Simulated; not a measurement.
Theory: DFT PBE, scalar-relativistic, plane waves, PAW. Cutoff 420 eV, Γ-centred meshes of about 0.25 Å⁻¹ or finer for metals and 0.3 Å⁻¹ for insulators (2π included), Gaussian smearing. No spin polarisation.

Structures of Si7B, relaxed with PBE:

#1.

Space group P-43m (No. 215). a = 5.264 Å, b = 5.264 Å, c = 5.264 Å, α = 90.00°, β = 90.00°, γ = 90.00°
| atom | site | symmetry | x | y | z |
| --- | --- | --- | --- | --- | --- |
| Si | 4e | .3m | 0.2269 | 0.2269 | 0.2269 |
| Si | 3c | -42.m | 0.0000 | 0.5000 | 0.5000 |
| B | 1a | -43m | 0.0000 | 0.0000 | 0.0000 |

#2.

Space group R-3m:H (No. 166). a = 7.472 Å, b = 7.472 Å, c = 18.094 Å, α = 90.00°, β = 90.00°, γ = 120.00°
```
atom  site  symmetry       x       y       z
  Si   18h        .m  0.1483  0.8517  0.8988
  Si   18h        .m  0.6766  0.8383  0.2693
  Si    6c        3m  0.3333  0.6667  0.2310
   B    6c        3m  0.3333  0.6667  0.6151
```

#3.

Space group P-4m2 (No. 115). a = 3.701 Å, b = 3.701 Å, c = 10.669 Å, α = 90.00°, β = 90.00°, γ = 90.00°
```
atom  site  symmetry       x       y       z
  Si    1d      -4m2  0.0000  0.0000  0.5000
  Si    2g      2mm. 0.0000  0.5000  0.3656
  Si    2g      2mm. 0.0000  0.5000  0.9065
  Si    2f      2mm. 0.5000  0.5000  0.7659
   B    1a      -4m2  0.0000  0.0000  0.0000
```

With PBE the energies per atom relative to #1 are: #2 +50 meV, #3 +19 meV.

**Question.** Does r2SCAN, as single points on these cells at 500 eV, keep the order?

**Answer.** The order stays #1 < #3 < #2.

| cell | group | coarse PBE screen (meV/atom, to 10) | PBE, fine mesh (meV/atom) | r2SCAN at the PBE cell (meV/atom) | r2SCAN pressure (GPa) | gap PBE (eV) | gap r2SCAN (eV) |
| --- | --- | --- | --- | --- | --- | --- | --- |
| #1 | P-43m | 0 | 0 | 0 | -1.2 | 0.00 | 0.00 |
| #2 | R-3m | 50 | 50 | 55 | -1.2 | 0.00 | 0.00 |
| #3 | P-4m2 | 40 | 19 | 19 | -1.2 | 0.00 | 0.00 |

Energies count from #1, gaps are read on the mesh, and pressure is positive in compression.

Even the lowest cell shown lies +0.11 eV/atom against the elements' standard structures at this level. The k mesh leaves some 4 meV/atom of noise in the energy of each metallic cell. With atoms moved at random, #1 and #3 came back. #2 had no clear such test and can be a saddle point.

Wall-clock times, where recorded: r2SCAN single point (3 runs, 8 to 16 atoms), 6.4 to 26 s each on one thread; PBE phonon run, 24 s on 3 threads; PBE cell relaxation (3 runs, 8 to 16 atoms), 11 to 51 s each on one thread. They ran on AMD EPYC 9R45 (Zen 5). Launch command of the longest: `dft run input.yaml --threads 1 --pin off --max-ram 2560MiB --backend cpu --events-out ev --progress --plain --runs-dir out`. Each time covers all that its run computed. The hosts were shared, and the program was a development build.
